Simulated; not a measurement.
Computed with an electronic-structure code, DFT PBE, scalar-relativistic, plane waves, PAW. Settings: cutoff 420 eV, Γ-centred meshes spaced at most about 0.3 Å⁻¹, and about 0.25 Å⁻¹ or finer for metals (2π included), Gaussian smearing. No spin polarisation in the final relaxations.

Temperature and zero-point effects are left out. All come from trial cells, and lower structures may exist.

Question: Order these relaxed structures of CaHfO by energy, lowest first, with the energy over the lowest of them.
A. Space group P6_3/mmc (No. 194), hexagonal, a = 3.588 Å, c = 12.495 Å. Ca has 6 Ca at 3.59 Å, 6 Hf at 3.75 Å and 6 O at 3.75 Å; Hf has 3 O at 2.07 Å, 6 Hf at 3.59 Å and 6 Ca at 3.75 Å; O is surrounded by 3 Hf at 2.07 Å, 6 O at 3.59 Å and 6 Ca at 3.75 Å.
B. Space group P4/nmm (No. 129), tetragonal, a = 3.627 Å, c = 10.923 Å. Ca has 4 Ca at 3.63 Å, 4 Hf at 3.71 Å, 4 Ca at 4.17 Å and 4 O at 4.23 Å; Hf has 4 O at 2.14 Å, 8 Hf at 3.44–3.63 Å and 4 Ca at 3.71 Å; around O lie 4 Hf at 2.14 Å, 4 O at 2.56 Å, 4 O at 3.63 Å, 8 Hf at 4.21 Å and 4 Ca at 4.23 Å.
C. Space group P4/nmm (No. 129), tetragonal, a = 3.705 Å, c = 9.073 Å. Ca is surrounded by 1 O at 2.23 Å, 4 O at 2.62 Å, 4 Ca at 3.48 Å and 4 Ca at 3.70 Å; Hf is surrounded by 4 Hf at 2.62 Å and 4 Hf at 3.70 Å; O is surrounded by 1 Ca at 2.23 Å and 4 Ca at 2.62 Å.
D. Space group P4/mmm (No. 123), tetragonal, a = 3.568 Å, c = 4.256 Å. Ca is surrounded by 4 O at 2.52 Å, 8 Hf at 3.30 Å and 4 Ca at 3.57 Å; Hf has 2 O at 2.13 Å, 8 Ca at 3.30 Å and 4 Hf at 3.57 Å; O is surrounded by 2 Hf at 2.13 Å and 4 Ca at 2.52 Å.

Answer: D (0 meV/atom), B (169 meV/atom), A (285 meV/atom), C (701 meV/atom). Forms: D P4/mmm; B P4/nmm; A P6_3/mmc; C P4/nmm. Counting O atoms around Ca and Hf (those within 1.25 times the shortest such distance or 1.15 times the sum of covalent radii; a plus sign parts nearer from farther groups; the shortest distance is added where it is long for a bond): D has Ca 4, Hf 2; B has Ca 4 from 4.2 Å, Hf 4; A has Ca 6 from 3.7 Å, Hf 3; C has Ca 1+4, Hf 4 from 3.9 Å.

Spin–orbit coupling, which can matter for Hf, is left out. Cells relaxed within their symmetry can be saddle points. Some candidate types were left out of the draw beforehand, so a known form may be missing.

Time and hardware: 4 of the runs behind this (PBE cell relaxation; inputs of 3 to 6 atoms) needed 89 s to 3.4 min of wall time each, on one thread of Arm Neoverse V2. Launch command: `dft run input.yaml --threads 1 --pin off --max-ram 2560MiB --backend cpu --events-out ev --progress --plain --runs-dir out`. The hosts were shared, and the program was a development build.
